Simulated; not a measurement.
**AlAs: further runs on the relaxed cell**

The task, for AlAs: repeat the electronic structure at other levels of theory.

Computed with an electronic-structure code (DFT PBE, scalar-relativistic, plane waves, PAW, unless a step's input says otherwise).

1 further run of the same task is left out (set aside as unsound or not needed).

## Step 1: Starting point

Symmetry: F-43m, No. 216, cubic system. The conventional cell has a = 5.728 Å, b = 5.728 Å, c = 5.728 Å, α = 90.00°, β = 90.00°, γ = 90.00°. Around Al (site symmetry -43m) lie 4 As at 2.48 Å. As (site symmetry -43m) is surrounded by 4 Al at 2.48 Å.

Coordinates:

```xyz
2
Lattice="0.0000 2.8638 2.8638 2.8638 0.0000 2.8638 2.8638 2.8638 0.0000" Properties=species:S:1:pos:R:3 pbc="T T T"
Al    0.0000    0.0000    0.0000
As    1.4319    1.4319    1.4319
```

This cell was relaxed beforehand with the same method: volume 23.49 Å³/atom, gap on the mesh 1.50 eV.

## Step 2: Level of theory: PBE with spin-orbit coupling

File input.yaml:

```yaml
crystal:
  lattice:
    - [0.0, 2.8638066096, 2.8638066096]
    - [2.8638066096, 0.0, 2.8638066096]
    - [2.8638066096, 2.8638066096, 0.0]
  atoms:
    - { symbol: Al, position: [0.0, 0.0, 0.0] }
    - { symbol: As, position: [0.25, 0.25, 0.25] }
basis:
  ecutwfc: 420
kpoints:
  mp_grid: { grid: [8, 8, 8] }
  band_path:
    path:
      - [[0.0, 0.0, 0.0], [-0.5, -0.5, 0.0], [-0.375, -0.375, 0.25]]
      - [[-0.375, 0.0, 0.375], [0.0, 0.0, 0.0], [0.0, 0.0, 0.5], [-0.5, -0.25, 0.25], [-0.5, -0.5, 0.0]]
    npoints: 10
hamiltonian:
  xc: pbe
scf:
  occupations: { method: gaussian, width: 0.02 }
output:
  forces: true
  stress: true
  eigenvalues: true
  populations: true
  dos: { projected: true, de: 0.02 }
  bader: false
  write_density: true
  write_potential: true
  elf: true
  volumetric_format: npy
magnetization:
  noncollinear: true
  spin_orbit: true
```

The run is started by

```sh
$ dft run input.yaml --threads 1 --pin off --max-ram 2560MiB --backend cpu --events-out ev --progress --plain --runs-dir out
```

## Step 3: Band edges anywhere in the zone (PBE with spin-orbit coupling)

File input.yaml:

```yaml
crystal:
  lattice:
    - [0.0, 2.8638066096, 2.8638066096]
    - [2.8638066096, 0.0, 2.8638066096]
    - [2.8638066096, 2.8638066096, 0.0]
  atoms:
    - { symbol: Al, position: [0.0, 0.0, 0.0] }
    - { symbol: As, position: [0.25, 0.25, 0.25] }
basis:
  ecutwfc: 420
kpoints:
  mp_grid: { grid: [8, 8, 8] }
  band_path: { path: [VBM, CBM], npoints: 2 }
hamiltonian:
  xc: pbe
scf:
  occupations: { method: gaussian, width: 0.02 }
output:
  forces: false
  stress: false
  eigenvalues: true
magnetization:
  noncollinear: true
  spin_orbit: true
checkpoint:
  read: start.run
  write: ck
  compress: false
  write_wavefunctions: false
  write_every: 100000
```

## Step 4: Levels beside the edges (PBE with spin-orbit coupling)

input.yaml: that of step 3 with these lines changed.

```diff
@@ -12,3 +12,2 @@
   mp_grid: { grid: [8, 8, 8] }
-  band_path: { path: [VBM, CBM], npoints: 2 }
 hamiltonian:
@@ -21,2 +20,35 @@
   eigenvalues: true
+  eigenstates:
+    kpoints:
+      - [0.0, 0.0, 0.0]
+      - [0.0, 0.00911578, 0.00911578]
+      - [0.0, -0.00911578, -0.00911578]
+      - [0.00911578, 0.0, 0.00911578]
+      - [-0.00911578, 0.0, -0.00911578]
+      - [0.00911578, 0.00911578, 0.0]
+      - [-0.00911578, -0.00911578, 0.0]
+      - [0.00644583, 0.00644583, 0.012891659]
+      - [-0.00644583, -0.00644583, -0.012891659]
+      - [0.00644583, 0.012891659, 0.00644583]
+      - [-0.00644583, -0.012891659, -0.00644583]
+      - [0.012891659, 0.00644583, 0.00644583]
+      - [-0.012891659, -0.00644583, -0.00644583]
+      - [0.010525996, 0.010525996, 0.010525996]
+      - [-0.010525996, -0.010525996, -0.010525996]
+      - [0.0, 0.5, 0.5]
+      - [0.0, 0.50911578, 0.50911578]
+      - [0.0, 0.49088422, 0.49088422]
+      - [0.00911578, 0.5, 0.50911578]
+      - [-0.00911578, 0.5, 0.49088422]
+      - [0.00911578, 0.50911578, 0.5]
+      - [-0.00911578, 0.49088422, 0.5]
+      - [0.00644583, 0.50644583, 0.512891659]
+      - [-0.00644583, 0.49355417, 0.487108341]
+      - [0.00644583, 0.512891659, 0.50644583]
+      - [-0.00644583, 0.487108341, 0.49355417]
+      - [0.012891659, 0.50644583, 0.50644583]
+      - [-0.012891659, 0.49355417, 0.49355417]
+      - [0.010525996, 0.510525996, 0.510525996]
+      - [-0.010525996, 0.489474004, 0.489474004]
+    e_range: [-2.90693, 2.90693]
 magnetization:
```

(Steps that only read results are left out.)

Before running it: what results should come out? Wanted: gap; gap over the zone; valence top, conduction bottom; hole masses; electron masses.

**Answer**, as computed:

| quantity | value |
| --- | --- |
| gap (PBE with spin-orbit coupling) | 1.41 eV, indirect on the path |
| gap over the zone (PBE with spin-orbit coupling) | 1.41 eV, indirect |
| valence top, conduction bottom (fractional k) (PBE with spin-orbit coupling) | (0.000, 0.000, 0.000), (0.000, 0.500, 0.500) |
| hole masses (PBE with spin-orbit coupling) | 0.12 to 1.21 m0 along the directions sampled |
| electron masses (PBE with spin-orbit coupling) | 0.24 to 0.90 m0 along the directions sampled |

In words: The gap runs from 1.41 eV with PBE with spin-orbit coupling to 1.50 eV with PBE. Spin-orbit coupling moves it by -0.10 eV. For PBE: Measured gap of AlAs: 2.363 eV (indirect; 295 K; a printed reference work, data compilation). This calculation gives 1.50 eV (-0.86 eV). It is a Kohn-Sham gap, without temperature or zero-point motion. Semilocal functionals usually fall short of measured gaps. The other levels miss it by -0.96 eV (PBE with spin-orbit coupling).

**Sources of the measured values.**

From a printed reference work, data compilation, for a bulk crystal of AlAs at 295 K: band gap 2.363 eV (indirect).

Timing: 4 of the runs behind this (inputs of 2 atoms) took 7.2 to 22 s of wall time each, on one thread of Arm Neoverse V2 (where recorded). For example: PBE cell relaxation, 7.2 s; PBE single point with spin-orbit coupling, 22 s. This isn't a like-for-like benchmark. Some hosts were shared, and the program was a development build.
